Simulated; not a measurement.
Input and command of a plane-wave DFT calculation:

```yaml
crystal:
  lattice:
    - [4.7650993337, 0.0, 0.0]
    - [0.0, 4.7650993337, 0.0]
    - [0.0, 0.0, 4.7650993337]
  atoms:
    - { symbol: Na, position: [0.0, 0.5, 0.5] }
    - { symbol: Na, position: [0.5, 0.0, 0.5] }
    - { symbol: Na, position: [0.5, 0.5, 0.0] }
    - { symbol: Bi, position: [0.0, 0.0, 0.0] }
basis:
  ecutwfc: 420
kpoints:
  mp_grid: { grid: [10, 10, 10] }
hamiltonian:
  xc: pbe
scf:
  occupations: { method: gaussian, width: 0.1 }
output:
  forces: true
  stress: true
  eigenvalues: true
relax:
  adjacent_minimum: "off"
  f_tol: 0.01
  max_steps: 80
  cell: { stress_tol: 0.05 }
```

```bash
dft run input.yaml --threads 1 --pin off --max-ram 2560MiB --backend cpu --events-out ev --progress --plain --runs-dir out
```

Processor: Arm Neoverse V1, 1 thread, on a host shared with other jobs.

Task: Estimate time, memory and problem size.

Result: About 47 s on 1 thread of Arm Neoverse V1 (shared host), peak memory 0.44 GiB. It solves 26 bands at 56 k points (the mesh reduced by the symmetry that the task leaves, which can be less than the crystal's) with about 2325 plane waves (on the last cell), in 36 SCF iterations over 5 ionic steps.
